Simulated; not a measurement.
The elements of this relaxed trial crystal are hidden behind letters.

```
lattice vectors (Å)
   6.0240    0.0000    0.0000
   0.0000    6.0240    0.0000
   0.0000    0.0000    6.0240
fractional positions
X 0.6967 0.6967 0.6967
X 0.3033 0.3033 0.6967
X 0.3033 0.6967 0.3033
X 0.6967 0.3033 0.3033
Z 0.0000 0.0000 0.5000
Z 0.5000 0.0000 0.0000
Z 0.0000 0.5000 0.0000
```

These are results of DFT PBE, scalar-relativistic, plane waves, PAW, not measurements. Settings of the last relaxation (7-atom cell): 420 eV, 6×6×6 k points, Gaussian smearing of 0.10 eV, no spin polarisation.

```
Space group                              : P-43m (No. 215)
Conventional cell                        : a = 6.024 Å
Volume per atom                          : 31.23 Å³
Density                                  : 5.41 g/cm³
Energy over the elements                 : −0.19 eV/atom
Gap on the 6×6×6 mesh of the 7-atom cell : 0 eV (a metal)
```

Energies are uncorrected and count from the elements' standard states at the same level.

**Question.** X is a p-block element of period 5 and Z is a p-block element of period 4. Which elements are they?

**Answer.** X = Sn, Z = Se, so the formula is Sn4Se3. Density times volume gives a mean mass of 5.41 × 31.23/1.6605 = 101.7 u per atom, and this set has 101.7 u. Sn has 3 Se at 2.84 Å and 3 Sn at 3.35 Å; Se is surrounded by 4 Sn at 2.84 Å. Other sets within the hints have nearly the same mass, so mass alone doesn't settle it; this one was computed.

A structure relaxed within its symmetry needn't be a true minimum. Another cell of the same search, in P4/nmm, lies 107 meV/atom lower, so this cell isn't the stable form at this level.

Run times: 3 of the runs behind this (PBE cell relaxation; inputs of 7 to 14 atoms) took 68 s to 24 min of wall time each, on one thread of Intel Xeon at 2.5 GHz (Skylake/Cascade Lake). Launch command: `dft run input.yaml --threads 1 --pin off --max-ram 2560MiB --backend cpu --events-out ev --progress --plain --runs-dir out`. The hosts were shared, so the times are rough. The program was a development build.
